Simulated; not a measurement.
**In2O3 under strain — ¹⁷O NMR of the central transition**

Cell: a COD entry, relaxed with PBE at fixed cell and then changed (z compressed by 2 %, ions relaxed).

```
CELL_PARAMETERS angstrom
2.74350 1.58396 4.73993
-2.74350 1.58396 4.73993
0.00000 -3.16792 4.73993
ATOMIC_POSITIONS crystal
In 0.35917 0.35917 0.35917
In 0.14083 0.14083 0.14083
In 0.64083 0.64083 0.64083
In 0.85917 0.85917 0.85917
O 0.54523 0.95477 0.25000
O 0.25000 0.54523 0.95477
O 0.95477 0.25000 0.54523
O 0.45477 0.04523 0.75000
O 0.75000 0.45477 0.04523
O 0.04523 0.75000 0.45477
```

Sites (sets of like atoms) are named by element and the number of their first atom in this list.

The numbers come from a DFT calculation (PBE, plane waves and PAW, scalar-relativistic, 420 eV cutoff, Γ-centred 7×7×7 k-points, Fermi–Dirac smearing 0.02 eV).

¹⁷O has I = 5/2 and Q = -25.58 mb (Pyykkö 2018); at 21.1 T its Larmor frequency is ν₀ = 121.8 MHz. Only the quadrupole interaction is simulated: positions count from each site's isotropic chemical shift, and J coupling is left out, as are shift anisotropy and dipolar coupling, which fast spinning averages.

(1) What does the ¹⁷O spectrum (fast magic-angle spinning) show for each site?

Results:

(1) 

```csv
site,first shell,C_Q (MHz),η,P_Q (MHz),δ_QIS (ppm),breadth (kHz)
O,4 In at 2.11–2.24 Å,2.65,0.46,2.74,-3.03,0.857
```

δ_QIS = −(ν_Q²/30ν₀²)[I(I+1) − 3/4](1 + η²/3) × 10⁶ ppm with ν_Q = 3|C_Q|/[2I(2I−1)]; it falls as 1/B₀² in ppm, and the breadth as 1/B₀ in kHz.

Without spin–orbit coupling (the program notes it for In) the gradients can shift by some per cent, and by up to a factor of two, as the program warns. At this changed cell the PBE pressure is 12 GPa.

The relaxation (4 steps) took 14 s of wall time (53 s of CPU time) and 0.64 GiB at its peak, on 4 threads of Arm Neoverse V2 (aarch64; 8 cores open to the job, memory cap 8.0 GiB, no GPU), a shared host with a load of 0.6 a core.
